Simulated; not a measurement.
**What strain does to AgTaO3 (cubic perovskite)**

AgTaO3 (cubic perovskite), relaxed with r2SCAN in a plane-wave code. It is cubic, Pm-3m (No. 221); a = 3.958 Å in the conventional setting, 12.40 Å³ an atom. Ag has 12 O at 2.80 Å; Ta has 6 O at 1.98 Å; O has 2 Ta at 1.98 Å and 4 Ag at 2.80 Å.

The axes x, y and z are those of this cell:
```
Ag Ta O
1.0
     3.95769    0.00000    0.00000
     0.00000    3.95769    0.00000
     0.00000    0.00000    3.95769
Ag Ta O
1 1 3
Cartesian
  0.0000 0.0000 0.0000
  1.9788 1.9788 1.9788
  1.9788 1.9788 0.0000
  1.9788 0.0000 1.9788
  0.0000 1.9788 1.9788
```

Unstrained: The PBE gap is indirect, 1.766 eV (M to Γ), below the direct gap of 2.288 eV at X. r2SCAN gives an indirect gap of 2.381 eV, from M to Γ; the least direct gap is 2.667 eV at X. With HSE06 the valence top lies at M and the conduction bottom at Γ, 3.447 eV higher; the smallest vertical gap, at X, is 3.764 eV. Meshes: PBE 6×6×6, r2SCAN 6×6×6, HSE06 4×4×4. Strains are changes of length per length, and xy shears are angles. After each strain the atoms were relaxed again with r2SCAN within the symmetry that the strain leaves, so tilts or polar shifts that break it weren't tested; points keep the names that they have in the unstrained zone. The cell comes from a prototype generator: it can be a known phase or a hypothetical one. Spin polarisation is off.

Changes of the least gap in eV (an overlap counts as a negative gap):

| strain | volume change (%) | space group | PBE | r2SCAN | HSE06 | energy rise, r2SCAN (meV/atom) |
| --- | --- | --- | --- | --- | --- | --- |
| isotropic -0.5 % on every length | -1.5 | Pm-3m | +0.023 | +0.028 | +0.030 | 2.0 |
| xy shear, engineering strain (angle) +1.0 % | 0.0 | Cmmm | -0.009 | -0.016 | -0.024 | 0.3 |
| uniaxial -2.0 % along x | -2.0 | P4/mmm | -0.003 | -0.003 | -0.006 | 7.7 |

Isotropic -0.5 % on every length. HSE06: the gap goes from 3.447 to 3.477 eV (+0.030 eV). Stress change with r2SCAN, compression positive: xx +3.52, yy +3.52, zz +3.52 GPa. For HSE06, dE_g/d ln V = -1.9 eV over this step.

Xy shear, engineering strain (angle) +1.0 %. HSE06: the gap goes from 3.447 to 3.423 eV (-0.024 eV). Stress change with r2SCAN, compression positive: xx 0.00, yy 0.00, zz 0.00, xy -0.69 GPa.

Uniaxial -2.0 % along x, other directions held. HSE06: the gap goes from 3.447 to 3.441 eV (-0.006 eV); the M points, equivalent before, split by 68 meV, and the valence top lies at those like (0, 1/2, 1/2). Stress change with r2SCAN, compression positive: xx +10.35, yy +2.25, zz +2.25 GPa.

No spin-orbit coupling is included; it can move band edges with weight on the heavy atoms by tenths of an eV.

The meshes of the hybrids are coarse, so their gaps aren't converged to the digits shown.

Wall time of the runs with 5 atoms in the input: PBE single point (4 runs), 1.5 to 2.9 s each; r2SCAN single point (4 runs), 3.2 to 7.1 s each; HSE06 single point (4 runs), 40 to 46 s each. They ran on 2 threads (processor not recorded). Launch command: `dft run input.yaml --threads 2 --pin off --max-ram 2211MiB --backend cpu --events-out ev --progress --plain --runs-dir out`. This isn't a like-for-like benchmark. The program was a development build.
